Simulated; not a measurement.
Below is a relaxed structure of CaSi3O6. The cell was found from a structure generator's guess, not taken from experiment.

All numbers below come from DFT PBE, scalar-relativistic, plane waves, PAW. Cutoff 420 eV, Γ-centred mesh, Gaussian smearing, no spin polarisation.

```
CELL_PARAMETERS angstrom
3.28695 1.89772 3.89653
-3.28695 1.89772 3.89653
0.00000 -3.79544 3.89653
ATOMIC_POSITIONS crystal
Ca 0.00000 0.00000 0.00000
Si 0.50000 0.50000 0.00000
Si 0.00000 0.50000 0.50000
Si 0.50000 0.00000 0.50000
O 0.18661 0.56750 0.18661
O 0.18661 0.18661 0.56750
O 0.56750 0.18661 0.18661
O 0.81339 0.43250 0.81339
O 0.43250 0.81339 0.81339
O 0.81339 0.81339 0.43250
```

The zero of energy is the elements' standard structures at the same level (O₂ as a molecule); no fitted shifts are applied.

**Question.** Find its symmetry and describe it.

**Answer.** R-3m (No. 166). Conventional cell: a = 6.574 Å, c = 11.690 Å. Ca is surrounded by 6 O at 2.36 Å; around Si lie 4 O at 1.73 Å; O has 2 Si at 1.73 Å and 1 Ca at 2.36 Å.

**Question.** How far does it lie from the elements in energy?

**Answer.** −1.97 eV/atom. It lies below the elements, which doesn't yet make it stable against other compounds or structures.

**Question.** Is it a metal?

**Answer.** There is no gap on the 6×6×6 mesh, but valence and conduction bands overlap by only 0.19 eV, so at this level it is a semimetal.

**Question.** From what recipe could a structure generator have reached it?

**Answer.** One such recipe: 3-, 6-connected net, the two elements on its two kinds of vertex, guests in its cages (R-3m, No. 166). Other recipes can lead to the same cell.

The last run used a 6×6×6 mesh for its 10-atom cell and Gaussian smearing of 0.10 eV. Weakly bound directions are ill-defined at this level, which has no dispersion term. The zero gap may come from the functional, which often closes small gaps, or the cell may be a true semimetal. Symmetry constrained the relaxation, so the result can be a saddle point.

Wall times with 10 atoms in the input, where recorded: PBE single point (3 runs), 4.9 to 21 s each; PBE cell relaxation (2 runs), 55 s to 4.9 min each. They ran on one thread of Arm Neoverse V2. Launch command: `dft run input.yaml --threads 1 --pin off --max-ram 2560MiB --backend cpu --events-out ev --progress --plain --runs-dir out`. Each time covers all that its run computed. The hosts were shared, and the program was a development build.
